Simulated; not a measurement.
Method: DFT PBE, scalar-relativistic, plane waves, PAW. All cells share a 420 eV cutoff and Γ-centred k meshes spaced at most about 0.3 Å⁻¹ (2π included). No spin polarisation.

All energies are static (0 K, no zero-point motion).

Two forms of BaBe₅H₁₀ were relaxed alike.

1.

```yaml
crystal:
  lattice:
    - [5.54406, 0.00000, 0.00000]
    - [0.00000, 5.54406, 0.00000]
    - [0.00000, 0.00000, 4.28635]
  atoms:
    - { symbol: Ba, position: [0.50000, 0.50000, 0.00000] }
    - { symbol: Be, position: [0.00000, 0.27097, 0.56439] }
    - { symbol: Be, position: [0.27097, 0.00000, 0.43561] }
    - { symbol: Be, position: [0.72903, 0.00000, 0.43561] }
    - { symbol: Be, position: [0.00000, 0.72903, 0.56439] }
    - { symbol: Be, position: [0.00000, 0.00000, 0.00000] }
    - { symbol: H, position: [0.27052, 0.27052, 0.50000] }
    - { symbol: H, position: [0.72948, 0.27052, 0.50000] }
    - { symbol: H, position: [0.00000, 0.50000, 0.38247] }
    - { symbol: H, position: [0.00000, 0.27231, 0.90514] }
    - { symbol: H, position: [0.50000, 0.00000, 0.61753] }
    - { symbol: H, position: [0.27052, 0.72948, 0.50000] }
    - { symbol: H, position: [0.27231, 0.00000, 0.09487] }
    - { symbol: H, position: [0.72948, 0.72948, 0.50000] }
    - { symbol: H, position: [0.72769, 0.00000, 0.09487] }
    - { symbol: H, position: [0.00000, 0.72769, 0.90514] }
```

2.

```yaml
crystal:
  lattice:
    - [4.46224, 0.00000, 0.00000]
    - [0.00000, 4.94267, 0.00000]
    - [-1.50502, 0.00000, 6.63325]
  atoms:
    - { symbol: Ba, position: [0.90489, 0.50000, 0.62286] }
    - { symbol: Be, position: [0.47739, 0.00000, 0.28453] }
    - { symbol: Be, position: [0.54596, 0.76367, 0.00717] }
    - { symbol: Be, position: [0.54596, 0.23633, 0.00717] }
    - { symbol: Be, position: [0.37654, 0.00000, 0.68199] }
    - { symbol: Be, position: [0.06853, 0.00000, 0.04100] }
    - { symbol: H, position: [0.62556, 0.75062, 0.25071] }
    - { symbol: H, position: [0.62556, 0.24938, 0.25071] }
    - { symbol: H, position: [0.54747, 0.00000, 0.51156] }
    - { symbol: H, position: [0.14560, 0.00000, 0.25570] }
    - { symbol: H, position: [0.38091, 0.50000, 0.99497] }
    - { symbol: H, position: [0.46781, 0.73249, 0.75211] }
    - { symbol: H, position: [0.88005, 0.75663, 0.98883] }
    - { symbol: H, position: [0.46781, 0.26751, 0.75211] }
    - { symbol: H, position: [0.88005, 0.24337, 0.98883] }
    - { symbol: H, position: [0.05992, 0.00000, 0.60975] }
```

**Question.** Which form is favoured at zero pressure, and by what margin per atom?

**Answer.** Cell 2 is lower, by 37 meV/atom. Cell 1 has space group P-4m2 (No. 115), 8.2 Å³/atom and a gap of 0.34 eV on its mesh; cell 2 has space group Pm (No. 6), 9.1 Å³/atom and a gap of 0.78 eV. Counting H atoms around Ba and Be (those within 1.25 times the shortest such distance or 1.15 times the sum of covalent radii; a plus sign parts nearer from farther groups; a slash parts the counts of unlike sites), cell 1 has Ba 8+12, Be 4 and cell 2 has Ba 13, Be 3/4. The lower one is the more open, so pressure narrows the difference. Origin: cell 1, invented; cell 2, invented, then shaken at random and relaxed again. Shaken at random and relaxed again, cell 1 falls into cell 2, 37 meV/atom lower, so it is a saddle point or a shallow minimum.

Kohn–Sham gaps at this level usually fall short of measured ones. With hydrogen, zero-point motion can shift such differences by 10 meV/atom or more. Cells without such a test can be saddle points.
